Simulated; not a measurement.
Calculated quadrupolar parameters for K2NiPbN6O12

The cell is an entry of the Crystallography Open Database (COD), its atoms then relaxed with PBE in this cell.

Space group Fm-3 (No. 202); a = 10.5775 Å.

```
site  Wyckoff  site symmetry       x       y       z
   K       8c            23.  0.2500  0.7500  0.2500
  Ni       4a           m-3.  0.0000  0.0000  0.0000
  Pb       4b           m-3.  0.5000  0.5000  0.5000
   N      24e          mm2..  0.5000  0.8044  0.5000
   O      48h            m..  0.5000  0.7432  0.6015
```

One atom of each set is listed; the run and its k-mesh use a cell of 22 atoms with edges of 7.48, 7.48, 7.48 Å.

Method: Kohn–Sham DFT, r2SCAN, plane waves and PAW, scalar-relativistic, collinear spin, 500 eV cutoff, Γ-centred 4×4×4 k-points, Fermi–Dirac smearing 0.02 eV. Start moments as typed (μB): 2 on each Ni, none on the rest.

Conventions: |V_zz| ≥ |V_yy| ≥ |V_xx|, η = (V_xx − V_yy)/V_zz, C_Q = eQV_zz/h.

³⁹K: I = 3/2, Q = 60.30 mb; ⁶¹Ni: I = 3/2, Q = 162.0 mb; N-14: I = 1, Q = 20.44 mb; O-17: I = 5/2, Q = -25.58 mb. Quadrupole moments are those of Pyykkö's year-2017 table.

```
site  atoms                                                        first shell  V_zz (10²¹ V/m²)     η  C_Q (MHz)
   K      2                                                     12 O at 3.08 Å              0.00     –          0
  Ni      1                                                      6 N at 2.07 Å              0.00     –          0
  Pb      1                                                     12 O at 2.79 Å              0.00     –          –
   N      6                 2 O at 1.25 Å, 1 Ni at 2.07 Å; also 1 Pb at 3.22 Å             -9.76  0.29      -4.82
   O     12  1 N at 1.25 Å; also 1 Pb at 2.79 Å, 1 Ni at 2.92 Å, 2 K at 3.08 Å            -19.56  0.63       12.1
```

K, Ni and Pb sit on a cubic site, where every gradient vanishes.

Pb has no stable isotope with a ground-state quadrupole moment in the table, so no C_Q is given.

The largest force is 0.5 eV/Å, so the atoms aren't at the calculated equilibrium and relaxing them would move these values. The program didn't check the stability of this electronic state in full, so a lower one may lie near. All moments are parallel here, as the start or the cell imposes; many such compounds order antiparallel, where fields and spin densities carried over to other atoms largely cancel. The magnetic order is the one that the run reached from its start moments, not necessarily the measured one.

The run took 1.8 min of wall time (1.8 min of CPU time) and 1.9 GiB at its peak, on 1 thread of Intel Xeon Platinum 8488C (Sapphire Rapids) (x86_64; 16 cores open to the job, memory cap 3.0 GiB, no GPU), a shared host with a load of 0.3 a core.
